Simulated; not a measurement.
The calculation used an electronic-structure code, DFT PBE, scalar-relativistic, plane waves, PAW. Cutoff 420 eV, Γ-centred meshes of about 0.25 Å⁻¹ or finer for metals and 0.3 Å⁻¹ for insulators (2π included), Gaussian smearing. No spin polarisation.

Temperature and zero-point effects are left out.

Two relaxed structures of La4YO:

A. Space group R-3m (No. 166), trigonal, a = 3.717 Å, c = 46.256 Å. La on its first site has 3 O at 2.57 Å, 9 La at 3.56–3.72 Å and 3 La at 4.01 Å; La on its second site is surrounded by 3 Y at 3.61 Å, 6 La at 3.72 Å and 3 La at 4.01 Å; Y is surrounded by 6 La at 3.61 Å and 6 Y at 3.72 Å; around O lie 6 La at 2.57 Å.

B. Space group P-3m1 (No. 164), trigonal, a = 3.732 Å, c = 15.319 Å. La on its first site is surrounded by 3 O at 2.58 Å, 9 La at 3.56–3.73 Å and 3 La at 3.98 Å; La on its second site is surrounded by 3 Y at 3.61 Å, 6 La at 3.73 Å and 3 La at 3.98 Å; Y is surrounded by 6 La at 3.61 Å and 6 Y at 3.73 Å; O has 6 La at 2.58 Å.

Question: Which form is favoured at zero pressure, and by what margin per atom?

Answer: They are level within the accuracy (under 1 meV/atom apart). A has space group R-3m (No. 166), 30.7 Å³/atom and no gap on its mesh; B has space group P-3m1 (No. 164), 30.8 Å³/atom and no gap. Both come from trial cells of a structure search, whose lowest cell (I4/m, 30.3 Å³/atom) lies 58 meV/atom below the lower of the two.

The k mesh leaves some 4 meV/atom of noise in the energy of each metallic cell. A magnetic state wasn't ruled out in cells without spin, among them R-3m, P-3m1. With atoms moved at random, B came back. A had no clear such test and can be a saddle point. Some types were kept out of the candidates beforehand, so the set may lack a known form.

Run times: 3 of the runs behind this (PBE cell relaxation; inputs of 6 atoms) took 42 s to 2.9 min of wall time each, on one thread of AMD EPYC 9R45 (Zen 5). Launch command: `dft run input.yaml --threads 1 --pin off --max-ram 2560MiB --backend cpu --events-out ev --progress --plain --runs-dir out`. The hosts were shared, so the times are rough. The program was a development build.
